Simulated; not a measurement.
Computed with DFT PBE, scalar-relativistic, plane waves, PAW. All cells share a 420 eV cutoff and Γ-centred k meshes spaced about 0.3 Å⁻¹ or finer (0.25 for metals, 2π included). Collinear spin where magnetic atoms keep a moment.

These are static total energies at zero pressure.

Two relaxed structures of NbC7:

1. (no moments)

```
Nb C
1.0
     4.20617    0.00000    0.00000
    -2.10308    3.64265    0.00000
     0.00000    0.00000   14.02314
Nb C
2 14
Cartesian
  0.0000 2.4284 0.9253
  2.1031 1.2142 13.0979
  0.0000 2.4284 13.0372
  2.1031 1.2142 0.9859
  0.7009 1.2143 4.7954
  -0.7009 1.2143 4.7954
  0.7010 3.6425 4.7954
  -0.7010 3.6425 4.7954
  1.4020 2.4285 4.7954
  -1.4020 2.4285 4.7954
  3.5050 1.2142 9.2277
  2.8041 0.0001 9.2277
  0.7011 1.2142 9.2277
  1.4021 0.0001 9.2277
  1.4022 2.4284 9.2277
  2.8040 2.4284 9.2277
```

2. (ferromagnetic moments up to 0.7 μB)

```
Nb C
1.0
     4.15070    0.00000    0.00000
    -2.07535    3.59461    0.00000
     0.00000    0.00000    8.49973
Nb C
1 7
Direct
  0.00000 0.00000 0.00000
  0.66668 0.00001 0.50000
  0.99999 0.33332 0.50000
  0.33333 0.33332 0.50000
  0.33333 0.00001 0.50000
  0.66668 0.66667 0.50000
  0.99999 0.66667 0.50000
  0.33333 0.66667 0.00000
```

Question: Which would you expect to be lower, and how large is the difference?

Answer: Cell 1 is lower, by 0.41 eV/atom. Cell 1 has space group P-3m1 (No. 164), 13.4 Å³/atom and no gap on its mesh; cell 2 has space group P-6m2 (No. 187), 15.9 Å³/atom and no gap. Counting C atoms around Nb (those within 1.25 times the shortest such distance or 1.15 times the sum of covalent radii, 1.27 where that leaves under three; a plus sign parts nearer from farther groups), cell 1 has Nb 1+3 and cell 2 has Nb 3. Cell 1 and cell 2 both hold C–C nets. Their magnetic states differ too. Even the lower one lies +0.26 eV/atom against the reference forms of the elements (uncorrected), so neither is stable at this level. Both come from trial cells of a structure search.

No dispersion correction is applied, so the spacing and binding between layers, chains or molecules are poorly described (P-3m1, P-6m2), and this can change margins and order among such cells. A magnetic state wasn't ruled out in cells without spin, among them P-3m1. Another magnetic order may lie lower. Trial moments fell under 0.15 μB along the way in P-3m1; another start might hold them. With atoms moved at random, cell 1 ended within 5 meV/atom of its own energy, in a cell of lower symmetry. Other cells relaxed within their symmetry can be saddle points.

Wall times, where recorded: PBE single point (16 atoms), 54 s; PBE cell relaxation (2 runs, 8 to 16 atoms), 90 s to 1.9 min each. They ran on one thread of Intel Xeon Platinum 8375C (Ice Lake). Launch command: `dft run input.yaml --threads 1 --pin off --max-ram 2560MiB --backend cpu --events-out ev --progress --plain --runs-dir out`. The times give a sense of scale, and aren't a controlled comparison. The hosts were shared with other jobs. The program was a development build.
